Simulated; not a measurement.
**Strain and the gap of CsCl (zincblende)**

CsCl in the zincblende structure, relaxed with r2SCAN. The symmetry is F-43m (No. 216, cubic); conventional cell a = 7.811 Å, 59.58 Å³ an atom. Cs has 4 Cl at 3.38 Å; Cl has 4 Cs at 3.38 Å.

The axes x, y and z are those of this cell:
```yaml
crystal:
  lattice:
    - [0.00000, 3.90564, 3.90564]
    - [3.90564, 0.00000, 3.90564]
    - [3.90564, 3.90564, 0.00000]
  atoms:
    - { symbol: Cs, position: [0.00000, 0.00000, 0.00000] }
    - { symbol: Cl, position: [0.25000, 0.25000, 0.25000] }
```

Unstrained: PBE gives an indirect gap of 4.331 eV, from W to Γ; the least direct gap is 4.558 eV at Γ. The r2SCAN gap is indirect, 4.934 eV (W to Γ), below the direct gap of 5.160 eV at Γ. The HSE06 gap is indirect, 5.514 eV (W to Γ), below the direct gap of 5.752 eV at Γ. Meshes: PBE 6×6×6, r2SCAN 6×6×6, HSE06 4×4×4. Strains are changes of length per length. After each strain the atoms were relaxed again with r2SCAN in this cell and within any symmetry left, so distortions that break it or need a larger cell weren't tested; points keep the names that they have in the unstrained zone. No spin polarisation. The prototype was imposed, so other structures may be more stable.

Changes of the least gap in eV (an overlap counts as a negative gap):
```
                           strain  volume change (%)  space group     PBE  r2SCAN   HSE06  energy rise, r2SCAN (meV/atom)
          uniaxial +5.8 % along x               +5.8        I-4m2       –       –  -0.100                               –
isotropic +4.62 % on every length              +14.5        F-43m  -0.206  -0.151  -0.220                            28.6
     uniaxial +4.02 % along [111]               +4.0          R3m  -0.063  -0.045  -0.066                             4.1
```

Uniaxial +5.8 % along x, other directions held. HSE06: the gap goes from 5.514 to 5.414 eV (-0.100 eV); the edges move from W → Γ to X → Γ.

Isotropic +4.62 % on every length. HSE06: the gap goes from 5.514 to 5.293 eV (-0.220 eV). Stress change with r2SCAN, compression positive: xx -0.84, yy -0.84, zz -0.84 GPa. For HSE06, dE_g/d ln V = -1.6 eV over this step.

Uniaxial +4.02 % along [111], other directions held. HSE06: the gap goes from 5.514 to 5.447 eV (-0.066 eV). Stress change with r2SCAN, compression positive: xx -0.32, yy -0.32, zz -0.32, xy -0.06, xz -0.06, yz -0.06 GPa.

Spin-orbit coupling is left out.

The meshes of the hybrids are coarse, so their gaps aren't converged to the digits shown.

For some runs the program warns that the potential is rough where the density is thin, which bears on the empty states there.

Wall-clock times with 2 atoms in the input: PBE single point (3 runs), 0.89 to 1.5 s each; r2SCAN single point (3 runs), 2.3 to 3.5 s each; HSE06 single point (4 runs), 23 to 26 s each. They ran on 4 threads of Arm Neoverse V1 (where recorded). This isn't a like-for-like benchmark. Some hosts were shared, and the program was a development build.
